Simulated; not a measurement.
Mg started on a Si site in chalcopyrite CdSiP2, 64 atoms, charge −2

All numbers come from an electronic-structure code (PAW, plane waves, no spin–orbit coupling) at the single k point (¼, ¼, ¼) without its symmetry partners. The atoms were relaxed with PBEsol in a fixed cell; other functionals are single points on those atoms unless said otherwise. The valence top and gap of the host come from its small cell on a dense mesh, with the band extrema sought between the mesh points, lined up by the mean potential, PBEsol gap 1.24 eV, HSE06 gap 2.00 eV. The charge correction uses an assumed dielectric constant of 10.

Relaxed structure:

```
CELL_PARAMETERS angstrom
11.28946 -0.00006 -0.00003
-0.00006 11.28946 -0.00003
-0.00003 -0.00003 10.50063
ATOMIC_POSITIONS crystal
Cd 0.00025 0.00057 0.00144
Cd 0.00004 0.50033 0.98781
Cd 0.50045 0.00013 0.01355
Cd 0.50006 0.50032 0.00137
Cd 0.99868 0.25126 0.25357
Cd 0.00272 0.74920 0.25308
Cd 0.50200 0.25499 0.25039
Cd 0.49902 0.74594 0.24835
Cd 0.25113 0.00241 0.74917
Cd 0.25510 0.49871 0.75379
Cd 0.74923 0.99785 0.74922
Cd 0.74502 0.50130 0.75333
Cd 0.25036 0.25155 0.50213
Cd 0.24957 0.75029 0.50057
Cd 0.75039 0.25132 0.50077
Cd 0.74833 0.75025 0.50205
Si 0.99996 0.00021 0.49948
Si 0.00017 0.50065 0.49960
Si 0.50000 0.00044 0.49909
Si 0.24990 0.00128 0.25060
Si 0.24412 0.50789 0.24411
Si 0.75050 0.99979 0.25022
Si 0.75737 0.49365 0.24348
Si 0.24944 0.24931 0.00126
Si 0.24852 0.75181 0.99724
Si 0.75148 0.24870 0.99770
Si 0.75138 0.75147 0.00028
Si 0.99972 0.24975 0.74799
Si 0.00011 0.75060 0.74770
Si 0.49336 0.24355 0.75474
Si 0.50674 0.75585 0.75377
Mg 0.49930 0.49949 0.49782
P 0.14458 0.12597 0.12768
P 0.13867 0.62595 0.11473
P 0.64980 0.12640 0.12707
P 0.65085 0.62303 0.12441
P 0.10269 0.12444 0.62284
P 0.10495 0.62272 0.62729
P 0.60264 0.12398 0.62550
P 0.60764 0.63452 0.63436
P 0.34977 0.37657 0.12504
P 0.34983 0.87379 0.12612
P 0.86152 0.37335 0.11475
P 0.85536 0.87381 0.12705
P 0.37502 0.10557 0.37325
P 0.36262 0.60963 0.36467
P 0.87367 0.10279 0.37641
P 0.87435 0.60300 0.37379
P 0.12524 0.39818 0.37415
P 0.12538 0.89788 0.37638
P 0.63811 0.39202 0.36491
P 0.62337 0.89539 0.37246
P 0.12524 0.35010 0.87274
P 0.12372 0.85566 0.87163
P 0.62183 0.34907 0.87534
P 0.62433 0.86043 0.88389
P 0.39195 0.36430 0.63570
P 0.39705 0.87576 0.62596
P 0.89535 0.37694 0.62750
P 0.89662 0.87469 0.62260
P 0.37485 0.13896 0.88507
P 0.37719 0.65061 0.87567
P 0.87502 0.14419 0.87239
P 0.87397 0.64981 0.87247
```

Chemical potentials μ are those of reference phases of the elements at zero temperature by the same functional (the usual solids, diamond for C, grey Sn, and the molecules H2, N2, O2, F2, Cl2, Br2 and S8).

```tsv
functional	E(defect) − E(host) − Σ nμ + q·E_VBM (eV)	monopole (eV)	alignment (eV)	formation energy at E_F = VBM (eV)	moment (μB)	wall time, shared host
PBEsol	1.68	0.74	0.00	2.42	0 (no spin)	5.2 s on NVIDIA GB200 (relaxation)
HSE06	2.42	0.74	0.03	3.19	0 (no spin)	20 s on NVIDIA GB200
```

HSE06 one-electron levels near the gap (the ten most localised at most), from the host's valence top, not corrected for the charge's images:

| level (eV) | spin | filling | atoms sharing it | element of the atom with most weight |
| --- | --- | --- | --- | --- |
| -0.23 | both | 2.00 | 24.6 | spread |
| -0.09 | both | 2.00 | 20.1 | spread |
| 0.05 | both | 2.00 | 17.6 | P |

All elements are taken at their own reference at once; growth conditions shift these energies, within the limits that competing phases set.

One k point and a cell of this size can leave errors of several tenths of an eV in such numbers.
